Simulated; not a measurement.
Method: DFT PBE, scalar-relativistic, plane waves, PAW. Settings: cutoff 420 eV, Γ-centred meshes spaced at most about 0.3 Å⁻¹, and about 0.25 Å⁻¹ or finer for metals (2π included), Gaussian smearing. No spin polarisation.

Each guess is relaxed in cell and atoms at zero pressure, on a coarse mesh first where it starts far from rest and then on a converged one. The steps can't lower the symmetry of the start, but it can rise. Energies are static (0 K, no zero-point motion).

Two unrelaxed guesses for Te3Pt2Se:

A.

```xyz
6
Lattice="3.7226 0.0000 0.0000 0.0000 3.7226 0.0000 0.0000 0.0000 11.1295" Properties=species:S:1:pos:R:3 pbc="T T T"
Te    1.8613    1.8613    2.0449
Te    1.8613    1.8613    5.5647
Te    1.8613    1.8613    9.0845
Pt    0.0000    0.0000    3.7201
Pt    0.0000    0.0000    7.4093
Se    0.0000    0.0000    0.0000
```

B.

```xyz
6
Lattice="3.2030 1.8493 4.9896 -3.2030 1.8493 4.9896 0.0000 -3.6985 4.9896" Properties=species:S:1:pos:R:3 pbc="T T T"
Te   -1.6015    0.9246    2.4948
Te    1.6015    0.9246    2.4948
Te    0.0000   -1.8493    2.4948
Pt    0.0000    0.0000    9.3968
Pt    0.0000    0.0000    5.5720
Se    0.0000    0.0000    0.0000
```

Question: Which guess leads to the lower structure, and by how much?

Answer: A ends lower, by 287 meV/atom. A: P4/mmm at 25.7 Å³/atom → P4/mmm at 21.7 Å³/atom; B: R-3m at 29.6 Å³/atom → R-3m at 31.2 Å³/atom. Counting Se or Te atoms around Pt (for each partner element, those within 1.25 times its shortest distance or 1.15 times the sum of covalent radii, where it is the nearest in units of that sum or under 1.3), the end of A has Pt 8 and the end of B has Pt 3. End of A. Conventional cell: a = 3.466 Å, c = 10.847 Å. Around Te on a site of symmetry 4mm lie 4 Pt at 2.96 Å, 4 Se at 3.21 Å and 5 Te at 3.35–3.47 Å; Pt is surrounded by 8 Te at 2.96–2.98 Å, 5 Pt at 3.37–3.47 Å and 1 Se at 3.74 Å; Se has 8 Te at 3.21 Å, 4 Se at 3.47 Å and 2 Pt at 3.74 Å; 1 more site not described. End of B. Conventional cell: a = 7.416 Å, c = 11.776 Å. Around Te lie 2 Pt at 2.64 Å and 2 Se at 2.90 Å; Pt is surrounded by 3 Te at 2.64 Å and 1 Se at 3.51 Å; Se has 6 Te at 2.90 Å and 2 Pt at 3.51 Å.

Ends held by symmetry can be saddle points. Even the lowest of the cells shown lies +0.24 eV/atom against the elements. Spin–orbit coupling, which can matter for Pt and Te, is left out. Some types were kept out of the candidates beforehand, so the set may lack a known form.
